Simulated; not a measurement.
# LaGa2 (100): surface energy and levels

The task, for LaGa2: cut the (100) surface, relax it and get its surface energy and levels.

Computed with an electronic-structure code (DFT PBE, scalar-relativistic, plane waves, PAW, unless a step's input says otherwise).

3 further runs of the same task are left out: 1 that didn't finish, 2 set aside as unsound or not needed.

### 1 The system as given

Symmetry: P6/mmm, No. 191, hexagonal system. Conventional cell: a = 4.332 Å, b = 4.332 Å, c = 4.460 Å, α = 90.00°, β = 90.00°, γ = 120.00°. La (site symmetry 6/mmm) is surrounded by 12 Ga at 3.35 Å. Around Ga (site symmetry -6m2) lie 3 Ga at 2.50 Å.

As a file:

```cif
data_structure
_symmetry_space_group_name_H-M 'P6/mmm'
_symmetry_Int_Tables_number 191
_cell_length_a 4.3324
_cell_length_b 4.3324
_cell_length_c 4.4600
_cell_angle_alpha 90.000
_cell_angle_beta 90.000
_cell_angle_gamma 120.000
_cell_volume 72.50
loop_
_atom_site_label
_atom_site_type_symbol
_atom_site_symmetry_multiplicity
_atom_site_Wyckoff_symbol
_atom_site_fract_x
_atom_site_fract_y
_atom_site_fract_z
_atom_site_occupancy
La1 La 1 a 0.00000 0.00000 0.00000 1
Ga1 Ga 2 d 0.33333 0.66667 0.50000 1
```

This cell was relaxed beforehand with the same method: volume 24.17 Å³/atom, gap on the mesh none (metal).

### 2 Bulk reference on the slab's mesh

Input file input.yaml:

```yaml
crystal:
  lattice:
    - [4.3323827579, 0.0, 0.0]
    - [0.0, 4.4600118358, 0.0]
    - [2.166191379, 0.0, 3.7519535273]
  atoms:
    - { symbol: La, position: [0.0, 0.0, 0.0] }
    - { symbol: Ga, position: [0.3333333333, 0.5, 0.3333333333] }
    - { symbol: Ga, position: [0.6666666667, 0.5, 0.6666666667] }
basis:
  ecutwfc: 420
kpoints:
  mp_grid: { grid: [8, 8, 9] }
hamiltonian:
  xc: pbe
scf:
  occupations: { method: gaussian, width: 0.1 }
output:
  forces: true
  stress: true
  eigenvalues: true
```

Launch:

```console
$ dft run input.yaml --threads 4 --pin off --max-ram 10240MiB --backend cpu --events-out ev --progress --plain --runs-dir out
```

Standard output, cut to the lines that bear on the results:

```text
Warning: crystal.symmetry: narrowed to the stabiliser of the k-point mesh — unitary ops 24 → 4; excluded 20 operations that carry a point of the 8×8×9 mesh (shift [0, 0, 0]) off the mesh (the run samples exactly the mesh kpoints.mp_grid names, as under crystal.symmetry.detect: false, and [...]
Warning: RAYON_NUM_THREADS=4 ignored (pool sized by the plan → 4); use --threads N
[...]
Pseudopotentials: kind: paw
Pseudopotential: La, paw, valence charge 11, recommended cutoff 420 eV (normal), La.paw
Pseudopotential: Ga, paw, valence charge 13, recommended cutoff 420 eV (normal), Ga.paw
Functional definition: PBE
[...]
Crystal: 3 atoms, lattice volume = 72.497 Å³
Basis set: ecut = 420 eV, 1437 PW (Γ), exchange–correlation on 60×60×60 points (8 copies of the dense FFT grid, shifted against one another)
Bands: 23, of which v1, the nominal top of the filled ones, is band 19 counted from 1 (18 counted from 0)
Symmetry: 4 space group operations
k-points: 185 of 576
[...]
SCF iter   1: F=—  HF=-13818.249320 eV  |F-HF|=—  |Δ(HF+E_count)|=         —  Δρ=1.76e-3  dr2=5.15e-3  ethr=1.77e-3  ⟨swp⟩=5.0  Hψ=16504  notcnv=0
[...]
SCF iter   7: F=-13818.247094 eV  HF=-13818.247094 eV  |F-HF|=6.79e-9  |Δ(HF+E_count)|=   1.78e-9  Δρ=3.07e-6  dr2=7.88e-9  ethr=2.70e-10  ⟨swp⟩=6.0  Hψ=19136  notcnv=0
[...]
SCF converged after 7 iterations
Free energy (F): -13818.247094 eV
[...]
E sigma→0 (E₀):  -13818.243858 eV
Entropy (-TS):   -0.006472 eV (-2.157 meV/atom)
Fermi energy:    10.274806 eV
[...]
--- Forces (eV/Å), atoms counted from 1 ---
  atom   1  La     0.00000000     0.00000000     0.00000000
  atom   2  Ga    -0.00652808     0.00000000     0.00142136
  atom   3  Ga     0.00652808    -0.00000000    -0.00142136
[...]
--- Stress (GPa, compression-positive) ---
       -0.084426       0.000000      -0.071342
        0.000000      -0.011588       0.000000
       -0.071342       0.000000       0.004159
  P = ⅓ Tr σ = -0.0306 GPa (-0.306 kbar)
--- Band table (eV; the first three rows and the last of 185) ---
  k-point 0: bands = ["-22.2790", "-5.9929", "-5.8213", "-5.8184", "-4.1984", "-4.1402", "-4.1402", "-4.1026", "-4.1022", "-3.9567", "-3.9566", "-3.8837", "-3.8833", "-3.8375", "1.3702", "9.6676", "9.6680", "10.0465", "10.2168", "10.6634", "12.0679", "12.0693", "12.2881"]
[...]
```

It took 6.6 s on 4 threads of Intel Xeon at 2.70GHz, shared host; peak memory 0.59 GiB.

Bulk reference and slab share their plane, in-plane mesh and smearing. Its energy with the smearing taken to zero: -4606.0813 eV/atom.

### 3 Cutting the (100) slab

Planes are indexed in the bulk's conventional cell (P6/mmm (No. 191)), a = 4.332 Å, b = 4.332 Å, c = 4.460 Å, α = 90.00°, β = 90.00°, γ = 120.00°.

The slab is a (100) slab, 10.0 Å thick as cut, with 15 Å of vacuum; its outer planes are Ga (top) and Ga (bottom).

The slab as cut. Its planes from the bottom up:

```csv
plane,atoms per cell,height over the lowest (Å)
1,Ga,0.00
2,La,1.25
3,Ga,2.50
4,Ga,3.75
5,La,5.00
6,Ga,6.25
7,Ga,7.50
8,La,8.75
9,Ga,10.01
```

### 4 The slab as cut, atoms at the bulk's places

A dipole layer in the vacuum cancels the field that periodic copies would set up if the slab's two faces differ.

Input file input.yaml:

```yaml
crystal:
  lattice:
    - [4.3323827579, 0.0, 0.0]
    - [0.0, 4.4600118358, 0.0]
    - [0.0, 0.0, 25.0052094061]
  atoms:
    - { symbol: Ga, position: [0.0, 0.5, 0.2999375002] }
    - { symbol: La, position: [0.5, 0.0, 0.3499531251] }
    - { symbol: Ga, position: [0.0, 0.5, 0.3999687501] }
    - { symbol: Ga, position: [0.5, 0.5, 0.449984375] }
    - { symbol: La, position: [0.0, 0.0, 0.5] }
    - { symbol: Ga, position: [0.5, 0.5, 0.550015625] }
    - { symbol: Ga, position: [0.0, 0.5, 0.6000312499] }
    - { symbol: La, position: [0.5, 0.0, 0.6500468749] }
    - { symbol: Ga, position: [0.0, 0.5, 0.7000624998] }
basis:
  ecutwfc: 420
kpoints:
  mp_grid: { grid: [8, 8, 1] }
hamiltonian:
  xc: pbe
scf:
  occupations: { method: gaussian, width: 0.1 }
output:
  forces: true
  eigenvalues: true
  write_density: true
  write_potential: true
  elf: true
  volumetric_format: npy
efield:
  axis: 3
  dipole_correction: true
  ramp_width: 0.04
```

Launch:

```console
$ dft run input.yaml --threads 4 --pin off --max-ram 10240MiB --backend cpu --events-out ev --progress --plain --runs-dir out
```

Standard output, cut to the lines that bear on the results:

```text
Warning: RAYON_NUM_THREADS=4 ignored (pool sized by the plan → 4); use --threads N
[...]
[... 4 set-up lines as earlier in the session ...]
[...]
Crystal: 9 atoms, lattice volume = 483.163 Å³
Basis set: ecut = 420 eV, 9503 PW (Γ), exchange–correlation on 60×60×360 points (8 copies of the dense FFT grid, shifted against one another)
Bands: 67, of which v1, the nominal top of the filled ones, is band 56 counted from 1 (55 counted from 0)
[... 1 set-up line as earlier in the session ...]
k-points: 25 of 64
[...]
SCF iter   1: F=—  HF=-41451.571598 eV  |F-HF|=—  |Δ(HF+E_count)|=         —  Δρ=2.54e-3  dr2=3.23e-1  ethr=1.77e-3  p=0.000 e·Å  D=8.81e-14 V/Å  ΔV_dip=-0.00 eV  dr2_dipole=6.69e-8  V_vac-E_F(+/−)=4.39/4.39 eV  ⟨swp⟩=7.0  Hψ=6618  notcnv=0
[...]
WARN: The output density's exchange-correlation potential varies sharply where the density is thin. Do not read a vacuum level from v_tot or v_xc, or from such a field of the output density. On a cell that repeats whose density bears no net charge and no dipole along the vacuum's axis use [...]
SCF converged after 8 iterations
Free energy (F): -41451.543177 eV
[...]
E sigma→0 (E₀):  -41451.522721 eV
Entropy (-TS):   -0.040911 eV (-4.546 meV/atom)
Fermi energy:    2.267159 eV
Dipole field:    D = -0.000000 V/Å  (p = -0.000000 e·Å, saw-weighted, corrected)
Work function:   Φ+ = 4.5012 eV   Φ− = 4.5012 eV
Levels:          The Fermi level and band energies are counted from a zero that moves with the ramp; work functions are not
[...]
--- Forces (eV/Å), atoms counted from 1 ---
  atom   1  Ga    -0.00000000     0.00000000    -0.16412639
  atom   2  La    -0.00000000     0.00000000    -0.19298294
  atom   3  Ga     0.00000000     0.00000000     0.12547531
  atom   4  Ga     0.00000000     0.00000000     0.03153180
  atom   5  La    -0.00000000     0.00000000    -0.00000003
  atom   6  Ga    -0.00000000     0.00000000    -0.03153163
  atom   7  Ga    -0.00000000     0.00000000    -0.12547517
  atom   8  La     0.00000000     0.00000000     0.19298289
[...]
--- Band table (eV; the first three rows and the last of 25) ---
[...]
```

Wall time 41 s (4 threads of Intel Xeon at 2.70GHz, shared host); peak memory 1.4 GiB.

Read from this run: work function 4.50 eV.

Density in a lattice plane of the grid's cell (edges 4.46 and 25.01 Å, at 0.000 of the third edge), which holds Ga and La.

Ten even steps from ' ' (0.00 e/Å³) to '@' (43.89 e/Å³):
```
            
            
            
            
            
      @@    
            
      @@    
            
            
            
      @@    
            
      @@    
            
            
            
            
            
            
```
Columns run along the first of these edges and rows up along the second, over one cell in 6 and 20 even steps from the bottom left corner. Atoms in the plane (fractional): Ga at (0.50, 0.30), Ga at (0.50, 0.40), La at (0.00, 0.50), Ga at (0.50, 0.60), Ga at (0.50, 0.70).

ELF in the same plane.

Values, 12 rows by 6 columns:
```
0.00 0.00 0.00 0.00 0.00 0.00
0.00 0.00 0.01 0.02 0.01 0.00
0.18 0.47 0.62 0.52 0.62 0.47
0.23 0.43 0.35 0.30 0.35 0.43
0.19 0.44 0.28 0.06 0.28 0.44
0.03 0.82 0.11 0.11 0.11 0.82
0.19 0.44 0.28 0.06 0.28 0.44
0.23 0.43 0.35 0.30 0.35 0.43
0.18 0.47 0.62 0.52 0.62 0.47
0.00 0.00 0.01 0.02 0.01 0.00
0.00 0.00 0.00 0.00 0.00 0.00
0.00 0.00 0.00 0.00 0.00 0.00
```
Columns run along the first of these edges and rows up along the second, over one cell in 6 and 12 even steps from the bottom left corner. Atoms in the plane (fractional): Ga at (0.50, 0.30), Ga at (0.50, 0.40), La at (0.00, 0.50), Ga at (0.50, 0.60), Ga at (0.50, 0.70).

Both are smooth fields of the valence electrons: close to the nuclei they are not physical.

Outside the cores ELF peaks at 0.64 beside Ga, off the lines to its neighbours, 1.6 Å from Ga; 0.56 between the atoms, 1.4 Å from Ga.

### 5 The same system, input altered

Changes to input.yaml since step 4:

```diff
@@ -21,4 +21,6 @@
   xc: pbe
+  hubbard: { sites: [{ species: La, l: f, u_eff: -5.0 }] }
 scf:
   occupations: { method: gaussian, width: 0.1 }
+  max_iter: 75
 output:
@@ -26,6 +28,2 @@
   eigenvalues: true
-  write_density: true
-  write_potential: true
-  elf: true
-  volumetric_format: npy
 efield:
```

Launch:

```console
$ dft run input.yaml --threads 4 --pin off --max-ram 10240MiB --backend cpu --events-out ev --progress --plain --runs-dir out
```

Standard output, cut to the lines that bear on the results:

```text
Warning: RAYON_NUM_THREADS=4 ignored (pool sized by the plan → 4); use --threads N
Ga: projections on atomic orbitals take those of the free atom [Ar] 3d10 4s2 4p1, of charge +0.00 (hamiltonian.pseudopotentials.projection_atoms); the dataset's partial waves leave at most 1.1e-6 of an orbital's norm unspanned inside its sphere
La: projections on atomic orbitals take those of the free atom [Kr 4d10] 4f0 5s2 5p6 5d1 6s2, of charge +0.00 (hamiltonian.pseudopotentials.projection_atoms); the dataset's partial waves leave at most 1.9e-5 of an orbital's norm unspanned inside its sphere
[...]
[... 4 set-up lines as earlier in the session ...]
[...]
Crystal: 9 atoms, lattice volume = 483.163 Å³
[...]
SCF converged after 17 iterations
Free energy (F): -41453.399143 eV
[...]
E sigma→0 (E₀):  -41453.373329 eV
Entropy (-TS):   -0.051627 eV (-5.736 meV/atom)
Fermi energy:    2.239028 eV
Dipole field:    D = -0.000035 V/Å  (p = -0.000092 e·Å, saw-weighted, corrected)
Work function:   Φ+ = 4.4810 eV   Φ− = 4.4802 eV
Levels:          The Fermi level and band energies are counted from a zero that moves with the ramp; work functions are not
[...]
--- Forces (eV/Å), atoms counted from 1 ---
  atom   1  Ga    -0.00000000     0.00000000    -0.24189042
  atom   2  La    -0.00000000     0.00000000    -0.18252378
  atom   3  Ga     0.00000000     0.00000000     0.08805271
  atom   4  Ga     0.00000000     0.00000000     0.10644771
  atom   5  La     0.00000000     0.00000000     0.00000097
  atom   6  Ga    -0.00000000     0.00000000    -0.10644225
  atom   7  Ga    -0.00000000     0.00000000    -0.08804346
  atom   8  La     0.00000000     0.00000000     0.18252727
[...]
--- Band table (eV; the first three rows and the last of 25) ---
[...]
Occupation matrices written to <dir>
```

Run time: 61 s. Hardware: 4 threads of Intel Xeon at 2.70GHz, shared host; peak memory 1.7 GiB.

### 6 Checking the result

The program finished normally. That alone doesn't make the input a sound one.

The suspect setting: hamiltonian.hubbard.sites is [{species: La, l: f, u_eff: -5.0}]. The U is far outside the few eV that correlated shells need; it reshapes the shell's occupations.

To undo it: delete hamiltonian.hubbard.sites.

```csv
run,ending,energy change,gap (eV),force (eV/Å),cycles,time
step 4,converged,0,0.00,0.19,8,41 s
altered,converged,-206.2 meV/atom (U changed: no physical gain or loss),0.00,0.24,17,61 s
```

Changing the Hubbard U moves the energy by -206.2 meV/atom, and the largest force goes from 0.19 to 0.24 eV/Å. The U term adds an energy of its own, so the shift says nothing about which run is better.

(Continued in part 2 of 2.)
